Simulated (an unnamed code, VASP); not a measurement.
SiGe in VASP and in the unnamed code

INCAR

```
SYSTEM = SiGe
ALGO = Normal
EDIFF = 1E-6
ENCUT = 520
GGA = PE
ISIF = 2
ISMEAR = 0
LASPH = .TRUE.
LCHARG = .FALSE.
LREAL = .FALSE.
LWAVE = .FALSE.
NBANDS = 26
NELM = 100
PREC = Accurate
SIGMA = 0.01
```

File KPOINTS:

```
k-points
0
G
  6 6 6
  0 0 0
```

POSCAR

```
SiGe
1.0
    1.9620006346      1.1327615945      6.4003360102
   -1.9620006346      1.1327615945      6.4003360102
    0.0000000000     -2.2655231891      6.4003360102
Si Ge
2 2
Direct
    0.4388308774      0.4388308774      0.4388308774
    0.5611691226      0.5611691226      0.5611691226
    0.9359736046      0.9359736046      0.9359736046
    0.0640263954      0.0640263954      0.0640263954
```

Input for the unnamed code:

```yaml
crystal:
  lattice:
    - [1.9620006346, 1.1327615945, 6.4003360102]
    - [-1.9620006346, 1.1327615945, 6.4003360102]
    - [0.0, -2.2655231891, 6.4003360102]
  atoms:
    - { symbol: Si, position: [0.4388308774, 0.4388308774, 0.4388308774] }
    - { symbol: Ge, position: [0.9359736046, 0.9359736046, 0.9359736046] }
    - { symbol: Ge, position: [0.0640263954, 0.0640263954, 0.0640263954] }
    - { symbol: Si, position: [0.5611691226, 0.5611691226, 0.5611691226] }
kpoints:
  mp_grid: { grid: [6, 6, 6] }
hamiltonian:
  xc: pbe
scf:
  occupations: { method: fixed }
  n_extra_bands: 5
output:
  forces: true
  stress: true
  eigenvalues: true
```

The cell was built by a generator and needn't be a form met in nature.

Alike in both runs: task single point; functional PBE; k mesh 6 × 6 × 6; no spin polarisation.

|  | VASP | unnamed code |
| --- | --- | --- |
| version | VASP 6.6.1 | unnamed code |
| potentials or method | VASP PAW PBE potentials, release 64 (Si, Ge_d) | plane waves, PAW |
| plane-wave cutoff (eV) | 520 | 420 |
| occupations | gaussian, width 0.01 eV | fixed |
| valence electrons in the cell | 36 | 36 |

```tsv
	VASP	unnamed code	unnamed code less VASP
gap on the k mesh at the Fermi level (eV)	0.42	0.41	-0.003
pressure (GPa)	2.2	2.3	+0.09
largest component of the traceless stress (GPa)	0.18	0.20	+0.024
rms of the force components (eV/Å)	0.036	0.035	-0.0009
```

A k mesh can miss the band edges.

How long it took:

- unnamed code: 1.7 s of wall time on 4 threads of an Arm Neoverse N1, started by `dft run input.yaml --threads 4 --pin off --max-ram 3686MiB --backend cpu --events-out ev --progress --plain --runs-dir out`.

Each time is that of a single run on a host shared with other jobs, which can slow it. A run may also have computed things that aren't shown. The unnamed code was a development build.
